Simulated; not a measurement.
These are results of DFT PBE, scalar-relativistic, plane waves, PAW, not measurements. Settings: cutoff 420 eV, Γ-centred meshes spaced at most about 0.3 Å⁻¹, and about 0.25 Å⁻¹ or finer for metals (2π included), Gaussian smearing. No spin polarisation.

Temperature and zero-point effects are left out.

Two forms of B3Rh were relaxed alike.

1.

```xyz
4
Lattice="3.1925 0.0000 0.0000 0.0000 3.1925 0.0000 0.0000 0.0000 3.1925" Properties=species:S:1:pos:R:3 pbc="T T T"
B     1.5962    0.0000    1.5962
B     0.0000    1.5962    1.5962
B     1.5962    1.5962    0.0000
Rh    0.0000    0.0000    0.0000
```

2.

```xyz
4
Lattice="0.0000 2.5669 2.5669 2.5669 0.0000 2.5669 2.5669 2.5669 0.0000" Properties=species:S:1:pos:R:3 pbc="T T T"
B     1.2834    1.2834    1.2834
B     3.8503    3.8503    3.8503
B     2.5669    2.5669    2.5669
Rh    0.0000    0.0000    0.0000
```

Problem. Which would you expect to be lower, and how large is the difference?

Solution. Cell 1 is lower, by 286 meV/atom. Cell 1 has the Cu3Au (L1_2) type, space group Pm-3m (No. 221), 8.1 Å³/atom and no gap on its mesh; cell 2 has the BiF3 (D0_3) type, space group Fm-3m (No. 225), 8.5 Å³/atom and no gap. Counting B atoms around Rh (those within 1.25 times the shortest such distance or 1.15 times the sum of covalent radii; a plus sign parts nearer from farther groups), cell 1 has Rh 12 and cell 2 has Rh 8+6. The denser one is the lower, and pressure would at first widen the difference. Even the lower one lies +0.87 eV/atom against the reference forms of the elements (uncorrected), so neither is stable at this level. In cell 1, B is surrounded by 4 Rh at 2.26 Å and 8 B at 2.26 Å; Rh is surrounded by 12 B at 2.26 Å. In cell 2, B on a site of symmetry -43m is surrounded by 4 B at 2.22 Å, 4 Rh at 2.22 Å and 6 B at 2.57 Å; B on a site of symmetry m-3m has 8 B at 2.22 Å and 6 Rh at 2.57 Å; Rh is surrounded by 8 B at 2.22 Å and 6 B at 2.57 Å. Both come from invented guesses. The lowest form computed isn't among them: it has space group P-6m2 (No. 187), 8.4 Å³/atom and lies 0.97 eV/atom below the best shown.

Cells relaxed within their symmetry can be saddle points. Some structure types and database cells were kept out of the candidates from the start, so a known form may be missing.
